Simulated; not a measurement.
**ReBiH4: from a trial structure to a relaxed crystal**

The calculation used DFT PBE, scalar-relativistic, plane waves, PAW. Cutoff 420 eV, Γ-centred k mesh, Gaussian smearing, no spin polarisation in the final step.

A relaxed cell is given with its space group left out.

```xyz
12
Lattice="-2.6696 2.6696 4.0334 2.6696 -2.6696 4.0334 2.6696 2.6696 -4.0334" Properties=species:S:1:pos:R:3 pbc="T T T"
Re    0.0000    2.6696    2.0167
Re    0.0000    0.0000    0.0000
Bi    2.6696    0.0000    2.0167
Bi    0.0000    0.0000    4.0334
H     2.6696    1.8196   -2.3215
H     0.8500    2.6696    3.7285
H     0.0000    0.8500    1.7118
H    -0.8500    2.6696    3.7285
H     0.0000    3.5196    0.3048
H     0.8500    0.0000    6.3549
H     0.0000    1.8196    0.3048
H     1.8196    2.6696    2.3215
```

The zero of energy is the elements' standard structures at the same level (H₂ as a molecule); no fitted shifts are applied.

**Question.** What space group does it have?

**Answer.** I4_1/amd (No. 141). Conventional cell: a = 5.339 Å, c = 8.067 Å. Around Re lie 8 H at 1.84–1.91 Å; Bi has 4 H at 2.47 Å and 8 H at 2.82 Å (next Re at 3.35 Å); H is coordinated by 2 H at 1.70–1.71 Å and 2 Re at 1.84–1.91 Å.

**Question.** What is its formation energy per atom?

**Answer.** 0.63 eV/atom.

**Question.** Is it a metal?

**Answer.** Yes, bands cross the Fermi level on the 10×10×10 mesh.

The final run used a 10×10×10 mesh on its 12-atom cell and 0.10 eV smearing. The k mesh leaves about 4 meV/atom of noise in metals. Spin–orbit coupling is left out. The cell came from a trial start, so ReBiH4 may not exist in this structure.

Cost: 3 runs of about 5.3 core-minutes in all, on Arm Neoverse V1 (shared hosts).